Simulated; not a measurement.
Level of theory: DFT PBE, scalar-relativistic, plane waves, PAW. All cells share a 420 eV cutoff and Γ-centred k meshes spaced at most about 0.3 Å⁻¹ (about 0.25 or finer for metals, 2π included). No spin polarisation.

Temperature and zero-point effects are left out.

Problem. Order these relaxed structures of CaAlBrCl₃ by energy, lowest first, with the energy over the lowest of them.
A.

```xyz
12
Lattice="6.5005 0.0000 0.0000 0.5933 7.0346 0.0000 2.8640 2.3084 8.2097" Properties=species:S:1:pos:R:3 pbc="T T T"
Ca    3.6885    3.2935    7.6919
Ca    5.5054    1.7482    4.1052
Al    3.7678    5.3943    1.6799
Al    2.7136    6.0342    6.1311
Br    7.2224    2.3584    1.9475
Br    6.2253    3.2199    6.4492
Cl    4.7678    7.3013    1.9766
Cl    3.7762    8.2634    5.7574
Cl    1.6989    5.7813    1.1629
Cl    7.4677    6.4997    4.7086
Cl    3.9067    4.2205    3.5006
Cl    4.6208    4.3065    0.0423
```

B.

```xyz
6
Lattice="4.0334 0.0000 0.0000 -2.0167 3.4930 0.0000 0.0000 0.0000 13.4779" Properties=species:S:1:pos:R:3 pbc="T T T"
Ca    0.0000    0.0000   13.4299
Al    0.0000    2.3287    6.8676
Br    2.0167    1.1643    5.3837
Cl    2.0167    1.1643   11.9834
Cl    0.0000    2.3287    1.4021
Cl    0.0000    0.0000    8.1058
```

Solution. A (0 meV/atom), B (96 meV/atom). Forms: A P1; B P3m1. Counting Br or Cl atoms around Al and Ca (for each partner element, those within 1.25 times its shortest distance or 1.15 times the sum of covalent radii, where it is the nearest in units of that sum or under 1.3; a slash parts the counts of unlike sites): A has Ca 4/6, Al 3/4; B has Ca 6, Al 6. Origin: A, invented, then shaken at random and relaxed again; B, invented.

Weakly bound directions are ill-defined at this level, which has no dispersion term (P3m1), and this can change margins and order among such cells. In P3m1 an odd number of electrons in the primitive cell allows no gap without spin; a larger cell or a magnetic state could open one. A magnetic state wasn't ruled out in cells without spin, among them P3m1. Cells relaxed within their symmetry can be saddle points. Some structure types and database cells were kept out of the candidates from the start, so a known form may be missing.
